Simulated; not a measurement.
TlCaCl3 in the cubic perovskite structure, relaxed with r2SCAN. It is cubic, Pm-3m (No. 221); conventional cell a = 5.335 Å, 30.37 Å³ an atom. Around Tl lie 12 Cl at 3.77 Å; around Ca lie 6 Cl at 2.67 Å; around Cl lie 2 Ca at 2.67 Å and 4 Tl at 3.77 Å.

The axes x, y and z are those of this cell:
```xyz
5
Lattice="5.3351 0.0000 0.0000 0.0000 5.3351 0.0000 0.0000 0.0000 5.3351" Properties=species:S:1:pos:R:3 pbc="T T T"
Tl    0.0000    0.0000    0.0000
Ca    2.6675    2.6675    2.6675
Cl    2.6675    2.6675    0.0000
Cl    2.6675    0.0000    2.6675
Cl    0.0000    2.6675    2.6675
```

Unstrained: With PBE the valence top lies at M and the conduction bottom at X, 3.994 eV higher; the smallest vertical gap, at X, is 4.344 eV. The r2SCAN gap is indirect, 4.476 eV (M to X), below the direct gap of 4.806 eV at X. HSE06 gives an indirect gap of 5.205 eV, from M to X; the least direct gap is 5.442 eV at X. Meshes: PBE 6×6×6, r2SCAN 6×6×6, HSE06 4×4×4. Strains are changes of length per length, and xy shears are angles. After each strain the atoms were relaxed again with r2SCAN within the symmetry that the strain leaves, so tilts or polar shifts that break it weren't tested; points keep the names that they have in the unstrained zone. Values at 0 K without nuclear motion; spin polarisation is off, and the phase may be a hypothetical one.

Problem. One strain changed the r2SCAN stress by xx +0.61, yy +0.61, zz +4.38 GPa (compression positive) and the gap by -0.088 eV (PBE), -0.088 eV (r2SCAN), -0.101 eV (HSE06). Which kind of strain was it, and roughly how large?

Solution. Uniaxial -5.0 % along z, other directions held. The pattern of the stress gives the kind; the size needs the stiffness, so it is an estimate.

Problem. One strain changed the r2SCAN stress by xx +3.28, yy +3.28, zz +3.28 GPa (compression positive) and the gap by +0.085 eV (PBE), +0.094 eV (r2SCAN), +0.083 eV (HSE06). Which kind of strain was it, and roughly how large?

Solution. Isotropic -3.0 % on every length. The pattern of the stress gives the kind; the size needs the stiffness, so it is an estimate.

Problem. Apply isotropic -4.0 % on every length. How far does the gap move, against the unstrained cell?

Solution. PBE: the gap goes from 3.994 to 4.105 eV (+0.111 eV). r2SCAN: the gap goes from 4.476 to 4.599 eV (+0.123 eV). HSE06: the gap goes from 5.205 to 5.313 eV (+0.108 eV). The r2SCAN energy rises by 46.4 meV an atom.

Problem. Estimate what xy shear, engineering strain (angle) +2.5 % does to the gap.

Solution. PBE: the gap goes from 3.994 to 3.983 eV (-0.011 eV). r2SCAN: the gap goes from 4.476 to 4.464 eV (-0.012 eV). HSE06: the gap goes from 5.205 to 5.193 eV (-0.012 eV). The r2SCAN energy rises by 0.5 meV an atom.

Spin-orbit coupling is left out; in compounds of Pb, Bi, Tl or Hg it can lower a gap by up to about 1 eV, split its edges or invert the bands.

The meshes of the hybrids are coarse, so their gaps aren't converged to the digits shown.

Wall time of the runs with 5 atoms in the input: PBE single point (5 runs), 2.2 to 4.8 s each; r2SCAN single point (5 runs), 5.2 to 10 s each; HSE06 single point (5 runs), 86 s to 1.9 min each. They ran on 4 threads of Intel Xeon Platinum 8488C (Sapphire Rapids). Launch command: `dft run input.yaml --threads 4 --pin off --max-ram 4608MiB --backend cpu --events-out ev --progress --plain --runs-dir out`. This isn't a like-for-like benchmark. The hosts were shared, so the times are rough. The program was a development build.
